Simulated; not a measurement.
**Electron–phonon coupling and T_c of YB$_{2}$ (computed with an electronic-structure code)**

Space group P6/mmm (No. 191), 3 atoms in the cell of the first input below: a = 3.274 Å, b = 3.274 Å, c = 3.823 Å, α = 90.00°, β = 90.00°, γ = 120.00°.

The cell was built from a prototype of a structure type listed for this compound, relaxed without spin–orbit coupling to zero pressure (pressure 0.0 GPa with this functional, without spin–orbit coupling). Functional: PBEsol.

Input:

```yaml
crystal:
  lattice:
    - [3.2738893715, 0.0, 0.0]
    - [-1.6369446858, 2.8352713649, 0.0]
    - [0.0, 0.0, 3.82269364]
  atoms:
    - { symbol: "Y", position: [0.0, 0.0, 0.0] }
    - { symbol: B, position: [0.3333333333, 0.6666666667, 0.5] }
    - { symbol: B, position: [0.6666666667, 0.3333333333, 0.5] }
basis:
  ecutwfc: 420
  ecutrho_ratio: 4
kpoints:
  mp_grid: { grid: [12, 12, 10] }
hamiltonian:
  xc: pbesol
scf:
  occupations: { method: methfessel_paxton, width: 0.2 }
output: {}
phonons:
  supercell: [2, 2, 2]
  qpath:
    path:
      - [[0.0, 0.0, 0.0], [0.5, 0.0, 0.0], [0.33333333, 0.33333333, 0.0], [0.0, 0.0, 0.0], [0.0, 0.0, 0.5], [0.5, 0.0, 0.5], [0.33333333, 0.33333333, 0.5], [0.0, 0.0, 0.5]]
      - [[0.5, 0.0, 0.5], [0.5, 0.0, 0.0]]
      - [[0.33333333, 0.33333333, 0.5], [0.33333333, 0.33333333, 0.0]]
    npoints: 6
  electrical_resistivity: { mesh: [24, 24, 20], temperatures: [50, 100, 200, 300, 500] }
  superconductivity: { mesh: [24, 24, 20], eliashberg_equations: false }
```

```bash
dft run input.yaml --threads 8 --pin off --max-ram 15360MiB --backend cpu --events-out ev --progress --plain --runs-dir out
```

Time: 42 s on 8 threads of Intel(R) Xeon(R) 6975P-C (Granite Rapids) (shared host), peak memory 2.5 GiB.

On the finest mesh λ = 0.3734, ω_log = 40.618 meV, N(E_F) = 0.485 states per eV, spin and cell. λ by mesh: 24×24×20 0.373, 12×12×10 0.376, 6×6×5 0.373.

Task: What T_c does McMillan's formula in the Allen–Dynes form give for μ* = 0.10?

Result: T_c = (ω_log/1.2) exp[−1.04(1+λ)/(λ − μ*(1+0.62λ))] = (471.35 K/1.2) × exp(−1.4283/0.2502) = 1.30 K. By mesh, finest first, the same formula gives 1.30, 1.37, 1.29 K.

| μ* | McMillan (K) | Allen–Dynes with strong-coupling factors (K) |
| --- | --- | --- |
| 0.08 | 2.17 | 2.21 |
| 0.10 | 1.30 | 1.32 |
| 0.12 | 0.70 | 0.71 |
| 0.13 | 0.48 | 0.49 |
| 0.14 | 0.32 | 0.33 |
| 0.16 | 0.12 | 0.12 |
| 0.20 | 0.01 | 0.01 |

Caveats: small supercell, couplings not converged in it; with so small a supercell and a typed μ*, T_c can miss a measured one by a factor of two or more.

YB₂ comes out as a weak-coupling superconductor at best. The logarithmic phonon frequency is sizeable, as expected for a light boron network, but with λ = 0.3734 the exponential outweighs that favourable prefactor. The phonon attraction exceeds the Coulomb repulsion only modestly, so T_c falls from 2.17 K at μ* = 0.08 to 0.01 K at μ* = 0.20. The strong-coupling factors hardly matter, as they should at such a small λ.

The contrast with isostructural MgB₂ probably lies in band filling. Trivalent yttrium supplies one more valence electron per formula unit than magnesium, which should largely fill the bonding boron σ bands and remove the holes that couple so strongly to in-plane B–B stretching. The remaining carriers, of mixed Y d and B π character, would be expected to couple less effectively. The results support weak pairing and a low T_c scale rather than a definite transition temperature; without a mode- or band-resolved λ, the σ-filling explanation remains an inference.
